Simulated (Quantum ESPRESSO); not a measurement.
Crystal: VAs.

```xyz
2
Lattice="3.0681 0.0000 0.0000 0.0000 3.0681 0.0000 0.0000 0.0000 3.0681" Properties=species:S:1:pos:R:3 pbc="T T T"
V     0.0000    0.0000    0.0000
As    1.5341    1.5341    1.5341
```

The cell was built by a generator and needn't be a form met in nature.

Base run:

- Program: Quantum ESPRESSO 7.5
- Functional: PBE
- Potentials or basis: SSSP 1.3 efficiency PBE
- Cutoff: 748 eV
- Density cutoff: 5987 eV
- k mesh: 9 × 9 × 9
- Occupations: fermi-dirac, width 0.05 eV
- Spin: collinear spin, ferromagnetic start
- Starting moments: [2.0, 0.0] μB

Its results: band gap on the k mesh none (metal or under the smearing width); pressure 0.8 GPa; net moment 0.00 μB per cell.

Problem. The run is repeated on the same cell with these changes: functional from PBE to LDA; potentials or basis from SSSP 1.3 efficiency PBE to GBRV 1.5 LDA; cutoff from 748 eV to 612 eV; density cutoff from 5987 eV to 4898 eV. What comes out?

Solution. Band gap on the k mesh none (metal or under the smearing width); pressure -9.3 GPa; net moment 0.00 μB per cell.

Caveats: some levels on the path didn't converge (some runs).

Wall time of the runs with 2 atoms in the input: PBE single point, 56 s; LDA band structure, 74 s. They ran on one thread of Arm Neoverse V1. This isn't a like-for-like benchmark. The hosts were shared with other jobs, which can slow a run.
